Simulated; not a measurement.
Q: Write an input for a full relaxation of cell and atoms of PdS2 with PBEsol (scalar-relativistic), a cutoff of 420 eV (density cutoff 4 times that), a Γ-centred 10×10×6 mesh and Gaussian smearing of 0.05 eV, without spin polarisation. Stop at forces under 0.01 eV/Å and stress under 0.04 GPa, or after 60 steps. Forces, stress and eigenvalues are wanted. The structure:
```
CELL_PARAMETERS angstrom
3.4909320787 0.0000000000 0.0000000000
-1.7454660394 3.0232358631 0.0000000000
0.0000000000 0.0000000000 5.6315979760
ATOMIC_POSITIONS crystal
Pd 0.0000000000 0.0000000000 0.0000000000
S 0.3333333333 0.6666666667 0.2520000000
S 0.6666666667 0.3333333333 0.7480000000
```

A: 
```yaml
crystal:
  lattice:
    - [3.4909320787, 0.0, 0.0]
    - [-1.7454660394, 3.0232358631, 0.0]
    - [0.0, 0.0, 5.631597976]
  atoms:
    - { symbol: Pd, position: [0.0, 0.0, 0.0] }
    - { symbol: S, position: [0.3333333333, 0.6666666667, 0.252] }
    - { symbol: S, position: [0.6666666667, 0.3333333333, 0.748] }
basis:
  ecutwfc: 420
  ecutrho_ratio: 4
kpoints:
  mp_grid: { grid: [10, 10, 6] }
hamiltonian:
  xc: pbesol
scf:
  occupations: { method: gaussian, width: 0.05 }
output:
  forces: true
  stress: true
  eigenvalues: true
relax:
  f_tol: 0.01
  max_steps: 60
  cell: { stress_tol: 0.04 }
```

Launched as:
```sh
dft run input.yaml --threads 4 --pin off --max-ram 4096MiB --backend cpu --events-out ev --progress --plain --runs-dir out
```

Run as written, it has 30 valence electrons, 969 plane waves at Γ (in the final cell), 12 symmetry operations and 72 irreducible k-points; it took 65 SCF iterations in all. 

This is a trial structure; measured cells of the compound in the Crystallography Open Database are in space group Pbca.

Time and hardware: the PBEsol cell relaxation behind this (3 atoms in its input) needed 13 s on 4 threads (processor not recorded). The program was a development build.
